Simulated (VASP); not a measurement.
# Li₂S in VASP 6.6.1, single-point calculation

INCAR

```
NBANDS = 10
LWAVE = .FALSE.
GGA = PE
IBRION = -1
ISIF = 2
EDIFF = 1E-7
LASPH = .TRUE.
SIGMA = 0.01
LREAL = .FALSE.
NSW = 0
LCHARG = .FALSE.
ENCUT = 520
PREC = Accurate
ISMEAR = 0
NELM = 120
```

KPOINTS

```
KPOINTS created by Atomic Simulation Environment
0
Monkhorst-Pack
8 8 8
0 0 0
```

POSCAR

```
S  Li
 1.0000000000000000
     0.0000000000000000    2.8452942164924329    2.8452942164924329
     2.8452942164924329    0.0000000000000000    2.8452942164924329
     2.8452942164924329    2.8452942164924329    0.0000000000000000
 S   Li
   1   2
Cartesian
 -0.0000000000000000 -0.0000000000000000  0.0000000000000000
  1.4226471082462164  1.4226471082462164  1.4226471082462164
  4.2679413247386497  4.2679413247386497  4.2679413247386497
```

The recommended PBE PAW datasets give the neutral cell 12 valence electrons.

Command

```
mpirun -np 1 vasp_std
```

Question: Predict the outcome of this run.

Answer: It converged. Results: gap between bands v and c on the k mesh 3.54 eV; least direct gap on the k mesh 4.45 eV; pressure 0.2 GPa. Band v is the last that the valence electrons fill when counted band by band, and c is the next.

OSZICAR

```
N       E                     dE             d eps       ncg     rms          rms(c)
DAV:   1     0.403477861029E+02    0.40348E+02   -0.57072E+03  1200   0.117E+03
DAV:   2    -0.596760419506E+01   -0.46315E+02   -0.44564E+02  1448   0.201E+02
DAV:   3    -0.120608946160E+02   -0.60933E+01   -0.60744E+01  2188   0.570E+01
DAV:   4    -0.122928262239E+02   -0.23193E+00   -0.23173E+00  1750   0.133E+01
DAV:   5    -0.122987578290E+02   -0.59316E-02   -0.59310E-02  1900   0.179E+00    0.388E+00
DAV:   6    -0.119994285859E+02    0.29933E+00   -0.66622E-01  1286   0.370E+00    0.296E+00
DAV:   7    -0.119846587483E+02    0.14770E-01   -0.19394E-01  1686   0.220E+00    0.179E+00
DAV:   8    -0.119957523286E+02   -0.11094E-01   -0.34387E-02  1520   0.130E+00    0.573E-01
DAV:   9    -0.119950159980E+02    0.73633E-03   -0.24972E-03  1608   0.292E-01    0.216E-01
DAV:  10    -0.119956304304E+02   -0.61443E-03   -0.14057E-03  1326   0.235E-01    0.124E-01
DAV:  11    -0.119956211469E+02    0.92835E-05   -0.71806E-05  1804   0.655E-02    0.332E-02
DAV:  12    -0.119956260016E+02   -0.48547E-05   -0.10596E-05  1346   0.242E-02    0.447E-03
DAV:  13    -0.119956257752E+02    0.22637E-06   -0.12905E-06  1958   0.881E-03    0.663E-03
DAV:  14    -0.119956257718E+02    0.34368E-08   -0.22602E-07  1286   0.412E-03
   1 F= -.11995626E+02 E0= -.11995626E+02  d E =-.392999-119
```

The shifted mesh misses Γ, so a band edge there is missed.

On sound settings PBE gives a gap of 3.39 eV on its mesh and a pressure of 0.2 GPa for the intended cell.

The VASP run behind this (3 atoms in its input) took 23 s on one MPI rank of Intel Xeon Platinum 8488C. The host was shared with other jobs.
